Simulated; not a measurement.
All numbers below come from DFT PBE, scalar-relativistic, plane waves, PAW. All cells share a 420 eV cutoff and Γ-centred k meshes spaced about 0.3 Å⁻¹ or finer (0.25 for metals, 2π included). No spin polarisation.

All energies are static (0 K, no zero-point motion).

Compare these two cells of Ge₃Cl₂, each relaxed at this level.

A.

```
Ge Cl
1.0
     4.15802    0.00000    0.00000
    -2.07901    3.60095    0.00000
     0.00000    0.00000   20.27733
Ge Cl
6 4
Direct
  0.66667 0.33333 0.98274
  0.33333 0.66667 0.01726
  0.33333 0.66667 0.59944
  0.00000 0.00000 0.56149
  0.66667 0.33333 0.40056
  0.00000 0.00000 0.43851
  0.66667 0.33333 0.87507
  0.33333 0.66667 0.12493
  0.33333 0.66667 0.70695
  0.66667 0.33333 0.29305
```

B.

```
Ge Cl
1.0
     2.08269  -11.29382    0.00000
     2.08269   11.29382    0.00000
     0.00000    0.00000    6.23749
Ge Cl
6 4
Cartesian
  2.0827 3.7849 2.4071
  2.0827 -7.5089 3.8304
  2.0827 5.6469 0.7155
  2.0827 -5.6469 5.5220
  2.0827 -3.7849 3.8304
  2.0827 7.5089 2.4071
  2.0827 1.8196 1.4847
  2.0827 -9.4742 4.7528
  2.0827 -1.8196 4.7528
  2.0827 9.4742 1.4847
```

Task: Which would you expect to be lower, and how large is the difference?

Result: A is lower, by 29 meV/atom. A has space group P-3m1 (No. 164), 30.4 Å³/atom and no gap on its mesh; B has space group Cmme (No. 67), 29.3 Å³/atom and a gap of 0.15 eV. Counting Cl atoms around Ge (those within 1.25 times the shortest such distance or 1.15 times the sum of covalent radii; the shortest distance is added where it is long for a bond; a slash parts the counts of unlike sites), A has Ge 1/3 from 3.8 Å and B has Ge 1/2 from 3.9 Å. A and B both hold Ge–Ge nets. Both come from trial cells of a structure search.

Weakly bound directions are ill-defined at this level, which has no dispersion term (P-3m1, Cmme), and this can change margins and order among such cells. Kohn–Sham gaps at this level usually fall short of measured ones. The zero gap of P-3m1 may come from the functional, which often closes small gaps, or the cell may be a true semimetal. Small gaps are read on the mesh alone, and bands can cross between its points. With atoms moved at random, A came back. B had no clear such test and can be a saddle point.

Cost: of two of the runs behind this (PBE cell relaxation; inputs of 10 atoms), the shorter needed 4.3 min of wall time and the longer 6.8 min, on 1 to 4 threads of Intel Xeon Platinum 8259CL (Skylake/Cascade Lake). Launch command of the longer: `dft run input.yaml --threads 1 --pin off --max-ram 2560MiB --backend cpu --events-out ev --progress --plain --runs-dir out`. The hosts were shared with other jobs. The program was a development build.
